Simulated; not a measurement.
Sc, dhcp: geometry optimisation

The calculation used DFT, r2SCAN, plane waves (500 eV) with PAW, scalar-relativistic. (PAW data from PBE, frozen cores regenerated.)

k-point mesh 11×11×3, Fermi-Dirac smearing 0.1 eV, no spin polarisation. Cell and atoms relax.

Starting structure:

```xyz
4
Lattice="3.2822 0.0000 0.0000 -1.6411 2.8425 0.0000 0.0000 0.0000 10.7196" Properties=species:S:1:pos:R:3 pbc="T T T"
Sc    0.0000    0.0000    0.0000
Sc    0.0000    0.0000    5.3598
Sc    0.0000    1.8950    2.6799
Sc    1.6411    0.9475    8.0397
```

Question: The pressure at the start is 0.2 GPa. By how much does the volume change?

Answer: From 25.00 to 25.08 Å³ per atom, 0.3 %. The final cell has a = 3.312 Å, c = 10.562 Å (c/a = 3.189).

Question: How much energy does the relaxation gain?

Answer: 2.0 meV per atom.

Path of the relaxation (the plane waves are chosen anew near the end, which can shift the energy a little):

```json
{"step": "0", "E − E(final) (meV/atom)": "2.01", "V (Å³/atom)": "25.002", "P (GPa)": "0.20", "max force (eV/Å)": "0.000"}
{"step": "1", "E − E(final) (meV/atom)": "0.14", "V (Å³/atom)": "25.122", "P (GPa)": "-0.09", "max force (eV/Å)": "0.000"}
{"step": "2", "E − E(final) (meV/atom)": "0.04", "V (Å³/atom)": "25.046", "P (GPa)": "0.07", "max force (eV/Å)": "0.000"}
{"step": "3", "E − E(final) (meV/atom)": "0.05", "V (Å³/atom)": "25.078", "P (GPa)": "0.00", "max force (eV/Å)": "0.000"}
{"step": "4", "E − E(final) (meV/atom)": "0.00", "V (Å³/atom)": "25.078", "P (GPa)": "0.00", "max force (eV/Å)": "0.000"}
```

Cost: the r2SCAN relaxation behind this (4 atoms in its input) needed 83 s on one thread of Intel Xeon Platinum 8259CL (Skylake/Cascade Lake). Command: `dft run input.yaml --threads 1 --pin off --max-ram 3584MiB --backend cpu --events-out ev --progress --plain --runs-dir out`. The host was shared with other jobs. The program was a development build.
